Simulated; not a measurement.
CuO:

```xyz
2
Lattice="0.0000 2.3273 2.3273 2.3273 0.0000 2.3273 2.3273 2.3273 0.0000" Properties=species:S:1:pos:R:3 pbc="T T T"
Cu    0.0000    0.0000    0.0000
O     1.1636    1.1636    1.1636
```

Measurements of this composition are mostly on another form, of space group No. 15.

| Item | Value |
| --- | --- |
| Program | unnamed code |
| Task | relaxation of cell and atoms |
| Functional | r2SCAN |
| Dispersion | D3(BJ) |
| Potentials or basis | built-in PAW |
| Cutoff | 500 eV (not typed: the program's choice for these potentials) |
| k mesh | 10 × 10 × 10 |
| Occupations | fermi-dirac, width 0.05 eV |
| Spin | no spin polarisation |

At the start: volume 12.60 Å³/atom.

Task: How do energy, volume and symmetry change on relaxing?

Result: It ends after 6 steps and the volume is 11.00 Å³/atom (-12.8 %); space group F-43m (No. 216, to 0.05 Å).

Step by step:
```
step  energy change (eV)  largest force (eV/Å)  volume (Å³)
   1              0.0000                0.0000        25.21
   2             -0.1383                0.0000        23.54
   3             -0.1838                0.0000        21.55
   4             -0.1880                0.0000        22.05
   5             -0.1881                0.0000        21.99
   6             -0.1858                0.0000        21.99
```

Final structure:
```xyz
2
Lattice="0.0000 2.2237 2.2237 2.2237 0.0000 2.2237 2.2237 2.2237 0.0000" Properties=species:S:1:pos:R:3 pbc="T T T"
Cu    0.0000    0.0000    0.0000
O     1.1119    1.1119    1.1119
```

Caveat: the plane-wave basis is chosen anew once the cell has moved, so the energies of steps on either side of that aren't comparable; an odd number of electrons without spin polarisation forces a metal; a magnetic or distorted state may lie lower; the run has no spin polarisation; pairwise dispersion overbinds metals, which lowers pressure and volume; the PAW data sets come from PBE, with cores solved anew for the run's functional, which leaves a small shift of forces and pressure; the dispersion damping was fitted for another functional or another form of the correction.

The r2SCAN+D3(BJ) cell relaxation behind this (2 atoms in its input) took 14 s (wall time) on 2 threads of Arm Neoverse V1, with a peak memory of 0.33 GiB. Launch command: `dft run input.yaml --threads 2 --pin off --max-ram 5632MiB --backend cpu --events-out ev --progress --plain --runs-dir out`. The host was shared, and the program was a development build.
